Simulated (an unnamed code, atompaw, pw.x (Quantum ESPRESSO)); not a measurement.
## pw.x on fcc Mo: one setting changed

Potential: PAW, atompaw 4.2.0.5, PBE; core [Ar] 3d10, reference 4s2 4p6 4d5 5s0 5p1; waves: 4s (bound): rc 1.30 bohr; 5s (bound, empty): rc 2.20 bohr; 4p (bound): rc 2.00 bohr; 5p (bound): rc 2.20 bohr; 4d (bound): rc 2.20 bohr; 4d channel at 0.45 Ry: rc 2.20 bohr; local part: bessel scheme, radius 1.85 bohr; core correction: smooth core density matched at 2.00 bohr; augmentation: besselshape compensation charge, radius 1.65 bohr; PAW radius 2.20 bohr; waves and projectors: custom polynom vanderbiltortho.

The reference run (k-mesh 14³, cutoffs 75/750 Ry, Fermi–Dirac 0.01 Ry, mixing_beta 0.4, conv_thr 1e-9, no spin) gives 2.28 GPa at 16.027 Å³/atom, where all-electron LAPW gives 0.44 GPa. This run, with its own iteration cap, changes electron_maxstep to 6, a wrong or extreme entry chosen on purpose.

```
&control
  calculation='scf', prefix='x', pseudo_dir='./', outdir='./tmp', tstress=.true., disk_io='none'
/
&system
  ibrav=0, nat=1, ntyp=1, ecutwfc=75, ecutrho=750, nbnd=15,
  occupations='smearing', smearing='fd', degauss=0.01
/
&electrons
  conv_thr=1e-09, mixing_beta=0.4, electron_maxstep=6
/
ATOMIC_SPECIES
Mo 1.0 Mo.UPF
CELL_PARAMETERS angstrom
  0.00000000 2.00112437 2.00112437
  2.00112437 0.00000000 2.00112437
  2.00112437 2.00112437 0.00000000
ATOMIC_POSITIONS crystal
Mo 0.0000 0.0000 0.0000
K_POINTS automatic
14 14 14 0 0 0
```

```bash
pw.x < Mo.scf.in > Mo.scf.out
```

Question: How does the run end?

Answer: It does not reach self-consistency within its iteration cap.

```
Message from routine setup:
     using ibrav=0 with symmetry is DISCOURAGED, use correct ibrav instead
     lattice parameter (alat)  =       5.3480  a.u.
     unit-cell volume          =     108.1556 (a.u.)^3
     number of electrons       =        14.00
     number of Kohn-Sham states=           15
     kinetic-energy cutoff     =      75.0000  Ry
     charge density cutoff     =     750.0000  Ry
     scf convergence threshold =      1.0E-09
     Exchange-correlation= SLA PW PBX PBC
     number of k points=   104  Fermi-Dirac smearing, width (Ry)=  0.0100
     iteration #  1     ecut=    75.00 Ry     beta= 0.40
     total energy              =    -363.85705364 Ry
     estimated scf accuracy    <       0.27766427 Ry
     iteration #  2     ecut=    75.00 Ry     beta= 0.40
     total energy              =    -363.88216825 Ry
     estimated scf accuracy    <       0.01617652 Ry
     iteration #  3     ecut=    75.00 Ry     beta= 0.40
     total energy              =    -363.88459803 Ry
     estimated scf accuracy    <       0.00230157 Ry
     iteration #  4     ecut=    75.00 Ry     beta= 0.40
     total energy              =    -363.88468827 Ry
     estimated scf accuracy    <       0.00005527 Ry
     iteration #  5     ecut=    75.00 Ry     beta= 0.40
     total energy              =    -363.88470619 Ry
     estimated scf accuracy    <       0.00000204 Ry
     iteration #  6     ecut=    75.00 Ry     beta= 0.40
     total energy              =    -363.88470565 Ry
     estimated scf accuracy    <       0.00000179 Ry
     convergence NOT achieved after   6 iterations: stopping
     Message from routine punch:
     Nothing written, as per user request (disk_io='none')
```

The run took about 24 s on one core of a shared host (Intel(R) Xeon(R) Platinum 8259CL CPU @ 2.50GHz, 96 threads, 755 GiB, load 43).

Quantum ESPRESSO was version 7.5.
